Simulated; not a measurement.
**Relaxation: ThOs$_{2}$**

The input file (plane waves):

```yaml
crystal:
  lattice:
    - [0.0, 3.881167, 3.881167]
    - [3.881167, 0.0, 3.881167]
    - [3.881167, 3.881167, 0.0]
  atoms:
    - { symbol: Os, position: [0.625, 0.625, 0.625] }
    - { symbol: Os, position: [0.125, 0.625, 0.625] }
    - { symbol: Os, position: [0.625, 0.625, 0.125] }
    - { symbol: Os, position: [0.625, 0.125, 0.625] }
    - { symbol: Th, position: [0.0, 0.0, 0.0] }
    - { symbol: Th, position: [0.25, 0.25, 0.25] }
  symmetry: { tolerance: 0.0003 }
kpoints:
  mp_grid: { grid: [8, 8, 8], shift: [0, 0, 0] }
magnetization:
  spin_polarized: false
scf:
  occupations: { method: fermi_dirac }
  lower_state_search: "off"
hamiltonian:
  pseudopotentials: { kind: paw }
  xc: pbe
basis:
  ecutwfc: 420
  fft_grid_basis: typed
relax:
  max_steps: 40
  cell: { p_target: 0.0 }
output:
  forces: true
  stress: true
  eigenvalues: true
  bader: true
  populations: true
  elf: true
  write_potential: true
  volumetric_format: npy
  dos:
    e_range: [-12, 8]
    de: 0.05
    projected: { site_lists: { Os: [Os], Th: [Th] } }
  write_density: true
checkpoint:
  read: saved_state
```

The command:

```bash
dft run input.yaml --threads 2 --pin off --max-ram 2560MiB --backend cpu --events-out ev --progress --plain --runs-dir out
```

Origin of the cell: a known structure type with other elements, at an estimated volume, so it need not be a known compound.

The smearing width isn't typed, so it takes its default of 0.1 eV.

The saved state is a converged single point of the same cell.

Steps («new basis» is an SCF on plane waves selected anew at the same cell):

```
step  ΔF (meV/atom)  max force component (eV/Å)  P (GPa)  volume (Å³)  SCF iterations   step was
   1            0.0                       0.000    -2.97       116.93               6   accepted
   2           16.7                       0.000     8.90       110.83               6   rejected
   3           -2.7                       0.000    -0.19       115.34               8   accepted
   4           -2.7                       0.000     0.00       115.23               6   accepted
   5           -2.6                       0.000     0.01       115.23               9  new basis
```

The starting structure.

Space group Fd-3m (No. 227); the run's cell has a = 5.489 Å, b = 5.489 Å, c = 5.489 Å, α = 60.00°, β = 60.00°, γ = 60.00°. Shortest distances: Os–Os 2.74 Å, Os–Th 3.22 Å, Th–Th 3.36 Å.

After:

Space group Fd-3m (No. 227); the run's cell has a = 5.462 Å, b = 5.462 Å, c = 5.462 Å, α = 60.00°, β = 60.00°, γ = 60.00°. Shortest distances: Os–Os 2.73 Å, Os–Th 3.20 Å, Th–Th 3.34 Å.

```yaml
crystal:
  lattice:
    - [0.00000, 3.86230, 3.86230]
    - [3.86230, 0.00000, 3.86230]
    - [3.86230, 3.86230, 0.00000]
  atoms:
    - { symbol: Os, position: [0.62500, 0.62500, 0.62500] }
    - { symbol: Os, position: [0.12500, 0.62500, 0.62500] }
    - { symbol: Os, position: [0.62500, 0.62500, 0.12500] }
    - { symbol: Os, position: [0.62500, 0.12500, 0.62500] }
    - { symbol: Th, position: [0.00000, 0.00000, 0.00000] }
    - { symbol: Th, position: [0.25000, 0.25000, 0.25000] }
```

| Quantity | Value |
| --- | --- |
| Free energy lowered by | 2.6 meV/atom |
| Volume change | -1.45 % |
| Final pressure | 0.01 GPa |
| Relaxation steps listed | 5 |
| Formation energy (elements under the same functional, gases as molecules, uncorrected) | -0.233 eV/atom |

Caveats: no moments, though an odd count or open d shells may carry them; no spin-orbit coupling, though heavy elements are present; the relaxation held the start's symmetry, so the end may be a saddle point.

It ran for 90 s on 2 threads of Arm Neoverse N1 (shared host), peak memory 0.58 GiB, from a saved density.
